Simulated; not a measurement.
Theory: DFT PBE, scalar-relativistic, plane waves, PAW. Settings: cutoff 420 eV, Γ-centred meshes spaced at most about 0.3 Å⁻¹, and about 0.25 Å⁻¹ or finer for metals (2π included), Gaussian smearing. Collinear spin in cells that started with moments and kept them past the coarse steps, no spin elsewhere.

These are static total energies at zero pressure.

Compare these two cells of CsTiS2, each relaxed at this level.

A. (site moments Ti -0.8 μB)

```cif
data_structure
_symmetry_space_group_name_H-M 'P4/mmm'
_symmetry_Int_Tables_number 123
_cell_length_a 4.7978
_cell_length_b 4.7978
_cell_length_c 5.4308
_cell_angle_alpha 90.000
_cell_angle_beta 90.000
_cell_angle_gamma 90.000
_cell_volume 125.01
loop_
_atom_site_label
_atom_site_type_symbol
_atom_site_symmetry_multiplicity
_atom_site_Wyckoff_symbol
_atom_site_fract_x
_atom_site_fract_y
_atom_site_fract_z
_atom_site_occupancy
Cs1 Cs 1 c 0.50000 0.50000 0.00000 1
Ti1 Ti 1 b 0.00000 0.00000 0.50000 1
S1 S 2 e 0.00000 0.50000 0.50000 1
```

B. (site moments Ti 0.7 μB)

```cif
data_structure
_symmetry_space_group_name_H-M 'P4/mmm'
_symmetry_Int_Tables_number 123
_cell_length_a 3.2861
_cell_length_b 3.2861
_cell_length_c 8.0507
_cell_angle_alpha 90.000
_cell_angle_beta 90.000
_cell_angle_gamma 90.000
_cell_volume 86.93
loop_
_atom_site_label
_atom_site_type_symbol
_atom_site_symmetry_multiplicity
_atom_site_Wyckoff_symbol
_atom_site_fract_x
_atom_site_fract_y
_atom_site_fract_z
_atom_site_occupancy
Cs1 Cs 1 d 0.50000 0.50000 0.50000 1
Ti1 Ti 1 c 0.50000 0.50000 0.00000 1
S1 S 2 g 0.00000 0.00000 0.82344 1
```

Problem. Which would you expect to be lower, and how large is the difference?

Solution. A is lower, by 37 meV/atom. A has space group P4/mmm (No. 123), 31.3 Å³/atom and no gap on its mesh; B has space group P4/mmm (No. 123), 21.7 Å³/atom and no gap. Counting S atoms around Cs and Ti (those within 1.25 times the shortest such distance or 1.15 times the sum of covalent radii), A has Cs 8, Ti 4 and B has Cs 8, Ti 8. The lower one is the more open, so pressure narrows the difference. In A, Cs has 8 S at 3.62 Å and 8 Ti at 4.35 Å; around Ti lie 4 S at 2.40 Å and 8 Cs at 4.35 Å; S is surrounded by 2 Ti at 2.40 Å, 4 S at 3.39 Å and 4 Cs at 3.62 Å. In B, Cs is surrounded by 4 Cs at 3.29 Å, 8 S at 3.49 Å and 2 Ti at 4.03 Å; around Ti lie 8 S at 2.72 Å, 4 Ti at 3.29 Å and 2 Cs at 4.03 Å; S is surrounded by 4 Ti at 2.72 Å, 1 S at 2.84 Å, 4 S at 3.29 Å and 4 Cs at 3.49 Å. Both come from invented guesses. A third cell relaxed alike, in P4/mbm, lies 109 meV/atom below the lower of the two.

The magnetic state reached may not be the lowest. Cells relaxed within their symmetry can be saddle points. Some structure types and database cells were kept out of the candidates from the start, so a known form may be missing.

Cost: 3 of the runs behind this (PBE cell relaxation; inputs of 4 to 8 atoms) needed 2.1 to 3.3 min of wall time each, on one thread of Arm Neoverse V2. Launch command: `dft run input.yaml --threads 1 --pin off --max-ram 2560MiB --backend cpu --events-out ev --progress --plain --runs-dir out`. The hosts were shared, so the times are rough. The program was a development build.
